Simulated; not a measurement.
# Electric field gradients in BaTiO3 under strain

The cell is an entry of the Crystallography Open Database (COD), relaxed with PBE at fixed cell and then changed (z compressed by 1 %, ions relaxed).

```xyz
5
Lattice="3.9841 0.0000 0.0000 0.0000 2.8371 2.8173 0.0000 -2.8371 2.8173" Properties=species:S:1:pos:R:3 pbc="T T T"
Ba    0.0000    0.0000    0.0316
Ti    1.9921    0.0000    2.9180
O     0.0000    0.0000    2.7782
O     1.9921   -1.3979    4.1688
O     1.9921    1.3979    4.1688
```

Atoms are numbered from 1 in the order listed; like atoms form one site, named after its first atom.

Method: Kohn–Sham DFT, PBE, plane waves and PAW, scalar-relativistic, 420 eV cutoff, Γ-centred 8×8×8 k-points, Fermi–Dirac smearing 0.02 eV.

C_Q = eQV_zz/h, which is 24.18 MHz for Q = 1 b and V_zz = 10²¹ V/m²; η = (V_xx − V_yy)/V_zz.

¹³⁵Ba: I = 3/2, Q = 153.0 mb; ⁴⁹Ti: I = 7/2, Q = 247.0 mb; O-17: I = 5/2, Q = -25.58 mb. Quadrupole moments are those of Pyykkö's year-2017 table.

Task: Give the quadrupolar parameters of the distinct sites.

Result: 

```csv
site,atoms (order as listed),first shell,"V_xx, V_yy, V_zz (10²¹ V/m²)",η,C_Q (MHz)
Ba,1,12 O at 2.75–2.89 Å,"0.21, 0.47, -0.68",0.38,-2.52
Ti,2,6 O at 1.88–2.13 Å,"0.028, 0.77, -0.80",0.93,-4.78
O3,3,"2 Ti at 2.00 Å, angle 172°; also 4 Ba at 2.75–2.89 Å","-1.39, -1.39, 2.78",0.00,-1.72
O4,"4, 5","2 Ti at 1.88–2.13 Å, angle 174°; also 4 Ba at 2.79–2.86 Å","-0.95, -1.04, 1.99",0.05,-1.23
```

At O3 and O4 V_zz points along the line of its two bonds (within 1°) in each case.

Without spin–orbit coupling (the program notes it for Ba) the gradients can shift by some per cent, and by up to a factor of two, as the program warns. At this changed cell the PBE pressure is 5 GPa. Where η is near 1 the sign of V_zz means little.

Cost: the run behind this (5 atoms in its input) took 50 s of wall time on one thread of Intel Xeon Platinum 8488C (Sapphire Rapids), with a peak memory of 0.58 GiB. Launch command: `dft run input.yaml --threads 1 --pin off --max-ram 3072MiB --backend cpu --events-out ev --progress --plain --runs-dir out`. The host was shared, so the time is rough. The program was a development build.
